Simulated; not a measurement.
CaBr₂ (P-31m) at 3 levels of theory

One geometry, relaxed with PBE; plane waves with PAW potentials, scalar-relativistic. No spin polarisation. Gaps are the least over mesh and band path; pressure is positive in compression.

```cif
data_structure
_symmetry_space_group_name_H-M 'P-31m'
_symmetry_Int_Tables_number 162
_cell_length_a 7.3021
_cell_length_b 7.3021
_cell_length_c 6.5083
_cell_angle_alpha 90.000
_cell_angle_beta 90.000
_cell_angle_gamma 120.000
_cell_volume 300.54
loop_
_atom_site_label
_atom_site_type_symbol
_atom_site_symmetry_multiplicity
_atom_site_Wyckoff_symbol
_atom_site_fract_x
_atom_site_fract_y
_atom_site_fract_z
_atom_site_occupancy
Ca1 Ca 2 c 0.33333 0.66667 0.00000 1
Ca2 Ca 1 b 0.00000 0.00000 0.50000 1
Br1 Br 6 k 0.33731 0.00000 0.24924 1
```

```
 level  cutoff (eV)  k mesh  gap (eV)  pressure (GPa)
   PBE          420   6×6×4      4.51             0.0
r2SCAN          500   6×6×4      5.08            -0.7
   LDA          420   6×6×4      4.11            -3.0
```

Another cell of CaBr2 relaxed alike, in Fd-3m, lies 29 meV/atom lower, so this cell isn't the stable form at this level.

The cell was found from a structure generator's guess, not taken from experiment.

Wall-clock times, where recorded: PBE cell relaxation (2 runs, 9 to 12 atoms), 36 to 53 s each; PBE single point (9 atoms), 3.5 min; LDA single point (9 atoms), 3.6 min; r2SCAN single point (9 atoms), 5.4 min. They ran on one thread of Arm Neoverse V1. This isn't a like-for-like benchmark. The hosts were shared with other jobs. The program was a development build.
